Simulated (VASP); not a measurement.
# KCl: thermal conductivity by Green and Kubo

KCl, Fm-3m (no. 225), 216 atoms in the cell. PBE, molecular dynamics; PAW potentials K_pv, Cl (PBE set).

Ensemble: NVE; Target temperature (K): 700; Forces from: machine-learned force field; Force field trained on: 24 atoms, 2x2x1 mesh.

## Input

INCAR.step1:
```
SYSTEM = KCl
  ML_LMLFF = .TRUE.
  ML_MODE = run
  IBRION = 0
  ISYM = 0
  ML_OUTBLOCK = 10
  TEBEG = 700
  TEEND = 700
  MDALGO = 3
  LANGEVIN_GAMMA = 10 10
  ISIF = 2
  NSW = 4000
  POTIM = 2.0
  RANDOM_SEED = 150002 0 0
```

INCAR.step2:
```
SYSTEM = KCl
  ML_LMLFF = .TRUE.
  ML_MODE = run
  IBRION = 0
  ISYM = 0
  ML_OUTBLOCK = 4
  TEBEG = 700
  TEEND = 700
  MDALGO = 1
  ANDERSEN_PROB = 0.0
  ISIF = 2
  NSW = 60000
  POTIM = 2.0
  RANDOM_SEED = 150002 0 0
  ML_LHEAT = .TRUE.
```

KPOINTS:
```
k-points
0
Gamma
  1 1 1
```

POSCAR.step1:
```
KCl
1.0
   18.8788200000      0.0000000000      0.0000000000
    0.0000000000     18.8788200000      0.0000000000
    0.0000000000      0.0000000000     18.8788200000
K Cl
108 108
Direct
    0.0000000000      0.0000000000      0.0000000000
    0.0000000000      0.0000000000      0.3333333333
    0.0000000000      0.0000000000      0.6666666667
    0.0000000000      0.3333333333      0.0000000000
    0.0000000000      0.3333333333      0.3333333333
    0.0000000000      0.3333333333      0.6666666667
    0.0000000000      0.6666666667      0.0000000000
    0.0000000000      0.6666666667      0.3333333333
    0.0000000000      0.6666666667      0.6666666667
    0.3333333333      0.0000000000      0.0000000000
    0.3333333333      0.0000000000      0.3333333333
    0.3333333333      0.0000000000      0.6666666667
    0.3333333333      0.3333333333      0.0000000000
    0.3333333333      0.3333333333      0.3333333333
    0.3333333333      0.3333333333      0.6666666667
    0.3333333333      0.6666666667      0.0000000000
    0.3333333333      0.6666666667      0.3333333333
    0.3333333333      0.6666666667      0.6666666667
    0.6666666667      0.0000000000      0.0000000000
    0.6666666667      0.0000000000      0.3333333333
    0.6666666667      0.0000000000      0.6666666667
    0.6666666667      0.3333333333      0.0000000000
    0.6666666667      0.3333333333      0.3333333333
    0.6666666667      0.3333333333      0.6666666667
    0.6666666667      0.6666666667      0.0000000000
    0.6666666667      0.6666666667      0.3333333333
    0.6666666667      0.6666666667      0.6666666667
    0.0000000000      0.1666666667      0.1666666667
    0.0000000000      0.1666666667      0.5000000000
    0.0000000000      0.1666666667      0.8333333333
    0.0000000000      0.5000000000      0.1666666667
    0.0000000000      0.5000000000      0.5000000000
    0.0000000000      0.5000000000      0.8333333333
    0.0000000000      0.8333333333      0.1666666667
    0.0000000000      0.8333333333      0.5000000000
    0.0000000000      0.8333333333      0.8333333333
    0.3333333333      0.1666666667      0.1666666667
    0.3333333333      0.1666666667      0.5000000000
    0.3333333333      0.1666666667      0.8333333333
    0.3333333333      0.5000000000      0.1666666667
    0.3333333333      0.5000000000      0.5000000000
    0.3333333333      0.5000000000      0.8333333333
    0.3333333333      0.8333333333      0.1666666667
    0.3333333333      0.8333333333      0.5000000000
    0.3333333333      0.8333333333      0.8333333333
    0.6666666667      0.1666666667      0.1666666667
    0.6666666667      0.1666666667      0.5000000000
    0.6666666667      0.1666666667      0.8333333333
    0.6666666667      0.5000000000      0.1666666667
    0.6666666667      0.5000000000      0.5000000000
    0.6666666667      0.5000000000      0.8333333333
    0.6666666667      0.8333333333      0.1666666667
    0.6666666667      0.8333333333      0.5000000000
    0.6666666667      0.8333333333      0.8333333333
    0.1666666667      0.0000000000      0.1666666667
    0.1666666667      0.0000000000      0.5000000000
    0.1666666667      0.0000000000      0.8333333333
    0.1666666667      0.3333333333      0.1666666667
    0.1666666667      0.3333333333      0.5000000000
    0.1666666667      0.3333333333      0.8333333333
    0.1666666667      0.6666666667      0.1666666667
    0.1666666667      0.6666666667      0.5000000000
    0.1666666667      0.6666666667      0.8333333333
    0.5000000000      0.0000000000      0.1666666667
    0.5000000000      0.0000000000      0.5000000000
    0.5000000000      0.0000000000      0.8333333333
    0.5000000000      0.3333333333      0.1666666667
    0.5000000000      0.3333333333      0.5000000000
    0.5000000000      0.3333333333      0.8333333333
[... 95 lines left out ...]
    0.0000000000      0.0000000000      0.8333333333
    0.0000000000      0.3333333333      0.1666666667
    0.0000000000      0.3333333333      0.5000000000
    0.0000000000      0.3333333333      0.8333333333
    0.0000000000      0.6666666667      0.1666666667
    0.0000000000      0.6666666667      0.5000000000
    0.0000000000      0.6666666667      0.8333333333
    0.3333333333      0.0000000000      0.1666666667
    0.3333333333      0.0000000000      0.5000000000
    0.3333333333      0.0000000000      0.8333333333
    0.3333333333      0.3333333333      0.1666666667
    0.3333333333      0.3333333333      0.5000000000
    0.3333333333      0.3333333333      0.8333333333
    0.3333333333      0.6666666667      0.1666666667
    0.3333333333      0.6666666667      0.5000000000
    0.3333333333      0.6666666667      0.8333333333
    0.6666666667      0.0000000000      0.1666666667
    0.6666666667      0.0000000000      0.5000000000
    0.6666666667      0.0000000000      0.8333333333
    0.6666666667      0.3333333333      0.1666666667
    0.6666666667      0.3333333333      0.5000000000
    0.6666666667      0.3333333333      0.8333333333
    0.6666666667      0.6666666667      0.1666666667
    0.6666666667      0.6666666667      0.5000000000
    0.6666666667      0.6666666667      0.8333333333
    0.0000000000      0.1666666667      0.0000000000
    0.0000000000      0.1666666667      0.3333333333
    0.0000000000      0.1666666667      0.6666666667
    0.0000000000      0.5000000000      0.0000000000
    0.0000000000      0.5000000000      0.3333333333
    0.0000000000      0.5000000000      0.6666666667
    0.0000000000      0.8333333333      0.0000000000
    0.0000000000      0.8333333333      0.3333333333
    0.0000000000      0.8333333333      0.6666666667
    0.3333333333      0.1666666667      0.0000000000
    0.3333333333      0.1666666667      0.3333333333
    0.3333333333      0.1666666667      0.6666666667
    0.3333333333      0.5000000000      0.0000000000
    0.3333333333      0.5000000000      0.3333333333
    0.3333333333      0.5000000000      0.6666666667
    0.3333333333      0.8333333333      0.0000000000
    0.3333333333      0.8333333333      0.3333333333
    0.3333333333      0.8333333333      0.6666666667
    0.6666666667      0.1666666667      0.0000000000
    0.6666666667      0.1666666667      0.3333333333
    0.6666666667      0.1666666667      0.6666666667
    0.6666666667      0.5000000000      0.0000000000
    0.6666666667      0.5000000000      0.3333333333
    0.6666666667      0.5000000000      0.6666666667
    0.6666666667      0.8333333333      0.0000000000
    0.6666666667      0.8333333333      0.3333333333
    0.6666666667      0.8333333333      0.6666666667
```

Commands (each step's output is kept before the next begins):
```
cat potpaw_PBE.64/K_pv/POTCAR potpaw_PBE.64/Cl/POTCAR > POTCAR
cp ../ML_FF ML_FF
cp INCAR.step1 INCAR
cp POSCAR.step1 POSCAR
mpirun -np 8 vasp_std > vasp.out
cp CONTCAR POSCAR
cp ../ML_FF ML_FF
cp INCAR.step2 INCAR
mpirun -np 8 vasp_std > vasp.out
```

## Result

- Thermal conductivity (W/(m K)): 1.60
- Spread over the three directions (W/(m K)): 0.39
- Mean temperature (K): 671

Running integral:

| Time (fs) | Conductivity (W/(m K)) |
|---|---|
| 0 | 0.00 |
| 1528 | 1.18 |
| 3056 | 1.49 |
| 4592 | 1.63 |
| 6120 | 1.75 |
| 7648 | 1.80 |
| 9176 | 1.67 |
| 10712 | 1.67 |
| 12240 | 1.52 |
| 13768 | 1.54 |

ML_HEAT:
```
NSTEP=         4 QXYZ=  0.13449713E-01  0.46290116E-01  0.52294828E-02
 NSTEP=         8 QXYZ=  0.30381373E-01  0.51709203E-01  0.94888789E-02
 NSTEP=        12 QXYZ=  0.44313297E-01  0.58732040E-01  0.12326092E-01
 NSTEP=        16 QXYZ=  0.52716249E-01  0.63112531E-01  0.14311549E-01
 NSTEP=        20 QXYZ=  0.53560311E-01  0.61661983E-01  0.13600056E-01
 NSTEP=        24 QXYZ=  0.49113940E-01  0.53714467E-01  0.93499759E-02
 NSTEP=        28 QXYZ=  0.44714716E-01  0.41249905E-01  0.36350631E-02
 NSTEP=        32 QXYZ=  0.44086292E-01  0.26605430E-01 -0.14534086E-03
 NSTEP=        36 QXYZ=  0.46715175E-01  0.10840055E-01 -0.25649593E-03
 NSTEP=        40 QXYZ=  0.48865418E-01 -0.59502338E-02  0.31406286E-02
 NSTEP=        44 QXYZ=  0.47319878E-01 -0.21654461E-01  0.96429925E-02
 NSTEP=        48 QXYZ=  0.41986307E-01 -0.30834511E-01  0.18157206E-01
[... further steps ...]
```

Limits: the forces come from a machine-learned force field (ML_FF) trained on 24 atoms, 2x2x1 mesh in a run that isn't shown, not from a calculation at each step; one short run of one cell: the integral has hardly settled, and the value can be off by half or more.

VASP 6.6.1 took 979 s on 8 cores (Intel Xeon Platinum 8259CL @ 2.50GHz (Skylake/Cascade Lake)), a shared host.
